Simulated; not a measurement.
Structure: an ordered 8-atom cell of Ga₄SbAs₃ on the zincblende lattice (P-4m2), at its r2SCAN minimum. As is surrounded by 4 Ga at 2.48 Å; Ga is surrounded by 4 As at 2.47–2.48 Å; As is surrounded by 4 Ga at 2.47 Å; Ga is surrounded by 2 As at 2.48 Å and 2 Sb at 2.60 Å; Sb is surrounded by 4 Ga at 2.60 Å.

Space group P-4m2 (No. 115). a = 4.096 Å, b = 4.096 Å, c = 11.538 Å, α = 90.00°, β = 90.00°, γ = 90.00°
```json
{"atom": "As", "site": "2e", "symmetry": "2mm.", "x": "0.0000", "y": "0.0000", "z": "0.2408"}
{"atom": "Ga", "site": "2g", "symmetry": "2mm.", "x": "0.0000", "y": "0.5000", "z": "0.1203"}
{"atom": "As", "site": "1b", "symmetry": "-4m2", "x": "0.5000", "y": "0.5000", "z": "0.0000"}
{"atom": "Ga", "site": "2g", "symmetry": "2mm.", "x": "0.0000", "y": "0.5000", "z": "0.6387"}
{"atom": "Sb", "site": "1c", "symmetry": "-4m2", "x": "0.5000", "y": "0.5000", "z": "0.5000"}
```

3 runs of the program on this cell differ in the functional (and in the settings that go with it). Levels are in eV from each run's valence top; v1 is the last filled band, c1 the first empty one.

Run A, mean stress +2.5 GPa (compression positive):
```
point     v4     v3     v2     v1    c1    c2
    Γ  -1.55  -0.11   0.00   0.00  0.10  1.22
    X  -1.51  -1.24  -1.20  -0.50  0.48  0.84
    M  -2.81  -2.70  -2.70  -2.57  1.27  1.36
    Z  -0.98  -0.98  -0.42  -0.42  1.11  1.15
    R  -1.56  -1.55  -1.53  -0.50  1.49  1.59
    A  -3.10  -3.10  -3.05  -2.87  2.29  2.29
```

Run B, mean stress +0.5 GPa (compression positive):
```
point     v4     v3     v2     v1    c1    c2
    Γ  -1.68  -0.10   0.00   0.00  0.93  1.86
    X  -1.64  -1.33  -1.28  -0.53  1.17  1.57
    M  -3.05  -2.93  -2.93  -2.78  1.83  1.95
    Z  -1.06  -1.06  -0.43  -0.43  1.72  1.74
    R  -1.70  -1.70  -1.66  -0.54  2.22  2.32
    A  -3.35  -3.35  -3.30  -3.07  2.93  2.98
```

Run C, mean stress 0.0 GPa (compression positive):
```
point     v4     v3     v2     v1    c1    c2
    Γ  -1.61  -0.12   0.00   0.00  0.54  1.48
    X  -1.59  -1.30  -1.25  -0.51  0.80  1.19
    M  -2.92  -2.82  -2.82  -2.68  1.54  1.62
    Z  -1.03  -1.03  -0.42  -0.42  1.35  1.40
    R  -1.63  -1.63  -1.61  -0.52  1.80  1.91
    A  -3.21  -3.21  -3.16  -2.97  2.57  2.57
```

Q: Match the runs to PBE, r2SCAN, HSE06.

A: A is PBE, B is HSE06, C is r2SCAN. In order of the gap: PBE 0.10, r2SCAN 0.54, HSE06 0.93 eV. The stress vanishes for r2SCAN, which relaxed the cell.

(Calculated; spin-unpolarised; the phase may be known or hypothetical.)

No spin-orbit coupling is included; it can move band edges with weight on the heavy atoms by tenths of an eV.

The program warns that its thresholds are loose for a hybrid's stress.

Gaps or overlaps of about a tenth of an eV are at the limit of these meshes: between the points read a gap can be smaller or closed.

The meshes of the hybrids are coarse, so their gaps aren't converged to the digits shown.

Wall time of the runs with 8 atoms in the input: r2SCAN single point, 16 s; PBE band structure, 26 s; PBE relaxation, 34 s; r2SCAN relaxation, 58 s; HSE06 single point, 2.9 min. They ran on 4 threads of Arm Neoverse V1. Launch command: `dft run input.yaml --threads 4 --pin off --max-ram 6451MiB --backend cpu --events-out ev --progress --plain --runs-dir out`. The times give a sense of scale, and aren't a controlled comparison. The hosts were shared, so the times are rough. The program was a development build.
